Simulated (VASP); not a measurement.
# MgO: response to an epitaxial strain

MgO, P6_3mc (no. 186), 4 atoms in the cell. PBE, relaxations at fixed in-plane lattice; PAW potentials Mg, O (PBE set).

## Input

INCAR.step1:
```
SYSTEM = MgO
ALGO = Normal
EDIFF = 1E-8
EDIFFG = -0.002
ENCUT = 700
IBRION = 2
ISIF = 3
ISMEAR = 0
KPAR = 4
LASPH = .True.
LCHARG = .False.
LREAL = .False.
LWAVE = .False.
NELM = 100
NSW = 60
POTIM = 0.5
PREC = Accurate
SIGMA = 0.05
```

INCAR.step2, as INCAR.step1 but for:
```
- EDIFFG = -0.002
+ EDIFFG = -5E-4
+ LATTICE_CONSTRAINTS = .FALSE. .FALSE. .TRUE.
```

KPOINTS:
```
Automatic mesh
0
Gamma
  10 10 6
  0 0 0
```

POSCAR.step1:
```
MgO
1.0
    3.3077869900      0.0000000000      0.0000000000
   -1.6538934900      2.8646275600      0.0000000000
    0.0000000000      0.0000000000      4.9828816700
Mg O
2 2
Direct
    0.6666666700      0.3333333300      0.5021597400
    0.3333333300      0.6666666700      0.0021597400
    0.6666666700      0.3333333300      0.9024402600
    0.3333333300      0.6666666700      0.4024402600
```

POSCAR.step2:
```
MgO
1.0
    3.3103920052      0.0000000000      0.0000000000
   -1.6551959976      2.8668835693      0.0000000000
    0.0000000000      0.0000000000      5.1062396211
Mg O
2 2
Direct
    0.6666666700      0.3333333300      0.5060974302
    0.3333333300      0.6666666700      0.0060974302
    0.6666666700      0.3333333300      0.8985025698
    0.3333333300      0.6666666700      0.3985025698
```

POSCAR.step4:
```
MgO
1.0
    3.2938400452      0.0000000000      0.0000000000
   -1.6469200176      2.8525491515      0.0000000000
    0.0000000000      0.0000000000      5.1062396211
Mg O
2 2
Direct
    0.6666666700      0.3333333300      0.5060974302
    0.3333333300      0.6666666700      0.0060974302
    0.6666666700      0.3333333300      0.8985025698
    0.3333333300      0.6666666700      0.3985025698
```

POSCAR.step6:
```
MgO
1.0
    3.3021160252      0.0000000000      0.0000000000
   -1.6510580076      2.8597163604      0.0000000000
    0.0000000000      0.0000000000      5.1062396211
Mg O
2 2
Direct
    0.6666666700      0.3333333300      0.5060974302
    0.3333333300      0.6666666700      0.0060974302
    0.6666666700      0.3333333300      0.8985025698
    0.3333333300      0.6666666700      0.3985025698
```

POSCAR.step8:
```
MgO
1.0
    3.3186679852      0.0000000000      0.0000000000
   -1.6593339876      2.8740507783      0.0000000000
    0.0000000000      0.0000000000      5.1062396211
Mg O
2 2
Direct
    0.6666666700      0.3333333300      0.5060974302
    0.3333333300      0.6666666700      0.0060974302
    0.6666666700      0.3333333300      0.8985025698
    0.3333333300      0.6666666700      0.3985025698
```

POSCAR.step10:
```
MgO
1.0
    3.3269439652      0.0000000000      0.0000000000
   -1.6634719776      2.8812179872      0.0000000000
    0.0000000000      0.0000000000      5.1062396211
Mg O
2 2
Direct
    0.6666666700      0.3333333300      0.5060974302
    0.3333333300      0.6666666700      0.0060974302
    0.6666666700      0.3333333300      0.8985025698
    0.3333333300      0.6666666700      0.3985025698
```

Commands (each step's output is kept before the next begins):
```
cat potpaw_PBE.64/Mg/POTCAR potpaw_PBE.64/O/POTCAR > POTCAR
cp INCAR.step1 INCAR
cp POSCAR.step1 POSCAR
mpirun -np 4 vasp_std > vasp.out
# POSCAR: the relaxed cell with a and b scaled by 1
cp INCAR.step2 INCAR
cp POSCAR.step2 POSCAR
mpirun -np 4 vasp_std > vasp.out
cp CONTCAR POSCAR
mpirun -np 4 vasp_std > vasp.out
# POSCAR: the relaxed cell with a and b scaled by 0.995
cp POSCAR.step4 POSCAR
mpirun -np 4 vasp_std > vasp.out
cp CONTCAR POSCAR
mpirun -np 4 vasp_std > vasp.out
# POSCAR: the relaxed cell with a and b scaled by 0.9975
cp POSCAR.step6 POSCAR
mpirun -np 4 vasp_std > vasp.out
cp CONTCAR POSCAR
mpirun -np 4 vasp_std > vasp.out
# POSCAR: the relaxed cell with a and b scaled by 1.0025
cp POSCAR.step8 POSCAR
mpirun -np 4 vasp_std > vasp.out
cp CONTCAR POSCAR
mpirun -np 4 vasp_std > vasp.out
# POSCAR: the relaxed cell with a and b scaled by 1.005
cp POSCAR.step10 POSCAR
mpirun -np 4 vasp_std > vasp.out
cp CONTCAR POSCAR
mpirun -np 4 vasp_std > vasp.out
```

## Result

- d ln c / d ln a, c relaxed at each in-plane lattice: -1.37
- Biaxial modulus (GPa): 165

Cells held at set in-plane strains, c relaxed:

| In-plane strain (%) | c (Å) | In-plane stress (GPa, compression positive) | Energy (meV/atom) | Gap on the mesh (eV) |
|---|---|---|---|---|
| -0.5 | 5.1406 | 0.86 | 0.4 | 3.48 |
| -0.2 | 5.1242 | 0.42 | 0.1 | 3.45 |
| 0.0 | 5.1075 | -0.01 | 0.0 | 3.42 |
| 0.2 | 5.0894 | -0.42 | 0.0 | 3.39 |
| 0.5 | 5.0704 | -0.79 | 0.2 | 3.36 |

Limits: this is another structure than the stable one of the compound.

VASP 6.6.1 took 323 s on 4 cores (Intel Xeon 6975P-C (Granite Rapids)), a shared host.
